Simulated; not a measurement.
Ti6Ge5 at a changed volume: Coordination and Ti-47 quadrupole coupling

Cell: a refined structure from the COD, relaxed with PBE at fixed cell and then changed (volume scaled by 0.96, ions relaxed).

Space group Ibam (No. 72); a = 7.8465, b = 16.6864, c = 5.1623 Å.

```csv
site,Wyckoff,site symmetry,x,y,z
Ti1,8j,..m,0.1126,0.1419,0.0000
Ti5,8j,..m,0.2425,0.4364,0.0000
Ti9,8g,.2.,0.5000,0.8085,0.2500
Ge13,8j,..m,0.2986,0.2884,0.0000
Ge17,8j,..m,0.4024,0.0675,0.0000
Ge21,4a,222,0.0000,0.0000,0.7500
```

One atom of each set is listed; the run and its k-mesh use a cell of 22 atoms with edges of 9.57, 9.57, 9.57 Å.

Method: Kohn–Sham DFT, PBE, plane waves and PAW, scalar-relativistic, 420 eV cutoff, Γ-centred 8×8×8 k-points, Fermi–Dirac smearing 0.05 eV.

Q(Ti-47) = 302.0 mb.

Question: Order the Ti environments from the weakest to the strongest quadrupole coupling.
A. Ti5: 7 Ge at 2.46–2.82 Å; also 4 Ti at 3.11–3.14 Å
B. Ti9: 6 Ge at 2.56–2.70 Å, 2 Ti at 2.58 Å
C. Ti1: 7 Ge at 2.59–2.92 Å, 7 Ti at 3.11–3.19 Å; also 3 Ti at 3.40–3.61 Å

Answer: C (14.9 MHz, η = 0.49), A (17.8 MHz, η = 0.69), B (20.1 MHz, η = 1.00).

With no gap above 0.1 eV, as in a metal, the gradients converge slowly in k; expect changes of a tenth or more on a denser mesh. At this changed cell the PBE pressure is 7 GPa.

Cost: a run of the calculation behind this (22 atoms in its input) took 4.6 min on 4 threads of Arm Neoverse V1, with a peak memory of 4.7 GiB. Launch command: `dft run input.yaml --threads 4 --pin off --max-ram 8192MiB --backend cpu --events-out ev --progress --plain --runs-dir out`. The host was shared, so the time is rough. The program was a development build.
